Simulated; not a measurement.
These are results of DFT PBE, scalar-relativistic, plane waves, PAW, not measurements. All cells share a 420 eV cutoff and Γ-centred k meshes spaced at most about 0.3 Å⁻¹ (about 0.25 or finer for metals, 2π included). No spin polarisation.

Temperature and zero-point effects are left out.

Two relaxed structures of RbAl₂:

A.

```cif
data_structure
_symmetry_space_group_name_H-M 'P4/mmm'
_symmetry_Int_Tables_number 123
_cell_length_a 5.3046
_cell_length_b 5.3046
_cell_length_c 4.8175
_cell_angle_alpha 90.000
_cell_angle_beta 90.000
_cell_angle_gamma 90.000
_cell_volume 135.56
loop_
_atom_site_label
_atom_site_type_symbol
_atom_site_symmetry_multiplicity
_atom_site_Wyckoff_symbol
_atom_site_fract_x
_atom_site_fract_y
_atom_site_fract_z
_atom_site_occupancy
Rb1 Rb 1 d 0.50000 0.50000 0.50000 1
Al1 Al 2 g 0.00000 0.00000 0.25012 1
```

B.

```cif
data_structure
_symmetry_space_group_name_H-M 'P-6m2'
_symmetry_Int_Tables_number 187
_cell_length_a 5.7693
_cell_length_b 5.7693
_cell_length_c 3.0066
_cell_angle_alpha 90.000
_cell_angle_beta 90.000
_cell_angle_gamma 120.000
_cell_volume 86.67
loop_
_atom_site_label
_atom_site_type_symbol
_atom_site_symmetry_multiplicity
_atom_site_Wyckoff_symbol
_atom_site_fract_x
_atom_site_fract_y
_atom_site_fract_z
_atom_site_occupancy
Rb1 Rb 1 b 0.00000 0.00000 0.50000 1
Al1 Al 1 e 0.66667 0.33333 0.00000 1
Al2 Al 1 d 0.33333 0.66667 0.50000 1
```

Question: Which would you expect to be lower, and how large is the difference?

Answer: They are level within the accuracy (under 1 meV/atom apart). A has space group P4/mmm (No. 123), 45.2 Å³/atom and no gap on its mesh; B has space group P-6m2 (No. 187), 28.9 Å³/atom and no gap. Counting all near atoms (those within 1.25 times the shortest distance at each site; a plus sign parts nearer from farther groups; a slash parts the counts of unlike sites), A has Rb 8+2, Al 2 and B has Rb 2+9, Al 2+9/2+12. Even the lower one lies +0.65 eV/atom against the reference forms of the elements (uncorrected), so neither is stable at this level. Both come from invented guesses. The lowest form computed isn't among them: it has the AlB2 type, space group P6/mmm (No. 191), 35.4 Å³/atom and lies 0.38 eV/atom below the best shown.

For metals, differences of a few meV/atom aren't resolved. Cells relaxed within their symmetry can be saddle points. Some types were kept out of the candidates beforehand, so the set may lack a known form.
